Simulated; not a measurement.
# CaSnO3: the change of band gap with volume per atom

All results are calculated. Plane-wave density functional theory, PAW datasets, Gaussian smearing 0.05 eV: Kohn-Sham gaps of one periodic cell over its k-point mesh and, where one was run, its band path; band edges are those on the mesh.

Cell of the first row (space group Pm-3m, No. 221):
```
CaSnO3
1.0
      3.9581     0.0000     0.0000
      0.0000     3.9581     0.0000
      0.0000     0.0000     3.9581
Ca Sn O
1 1 3
Direct
  0.00000 0.00000 0.00000
  0.50000 0.50000 0.50000
  0.00000 0.50000 0.50000
  0.50000 0.50000 0.00000
  0.50000 0.00000 0.50000
```

Settings of every row: paw set soft_2; functional PBE; spin treatment none; moment partition spheres; spin axis none; wave cutoff 420 eV; k mesh 8x8x8; SCF start atoms; lower state search light; symmetry use detected.

Atom first moment, atom hubbard u: 0 on all atoms.

Limits: semilocal functionals tend to give too small a gap; no spin-orbit coupling, which shifts gaps with heavier elements (CaSnO3).

Limits of some rows: a gap on the mesh alone may be smaller or close between its points (row 10).

| row | volume per atom (Å³) | band gap (eV) | direct gap (eV) |
| --- | --- | --- | --- |
| 1 | 12.402 | 2.449 | 3.494 |
| 2 | 12.67 | 2.152 | 3.178 |
| 3 | 12.871 | 1.939 | 2.949 |
| 4 | 13.139 | 1.665 | 2.657 |
| 5 | 13.408 | ? | ? |
| 6 | 13.554 | 1.265 | 2.23 |
| 7 | 13.676 | 1.153 | 2.109 |
| 8 | 13.944 | 0.914 | 1.852 |
| 9 | 14.346 | 0.574 | 1.487 |
| 10 | 14.748 | 0.258 | 1.146 |

Question: what band gap should row 5 give?

Worked fit of band gap. Take t = volume per atom − 13, in Å³. The shown rows have t = -0.598, -0.33, -0.129, 0.139, 0.554, 0.676, 0.944, 1.346, 1.748. Least squares give band gap = 1.8074 − 1.0222 × t + 0.07817 × t² eV; a straight line predicts inner rows, each left out in turn, worse (root mean square 0.033 against 0.0017 eV). The rows lie off it by 0.002, -0.001, -0.002, -0.002, 0.000, 0.001, 0.002, 0.001, -0.001. The withheld row has t = 0.408, so the fit gives 1.8074 − 1.0222 × (0.408) + 0.07817 × (0.408)² = 1.403 eV.

The calculation gave 1.403 eV. The fit meets it to the printed digit.

The other values of row 5: direct gap 2.378 eV.

Run times: 10 timed runs behind this (PBE single point; inputs of 5 atoms) took 0.96 to 1.3 s of wall time each (median 0.99 s), on 4 threads of Arm Neoverse V1. Launch command: `dft run input.yaml --threads 4 --pin off --max-ram 7168MiB --backend cpu --events-out ev --progress --plain --runs-dir out`. The hosts were shared, and the program was a development build.
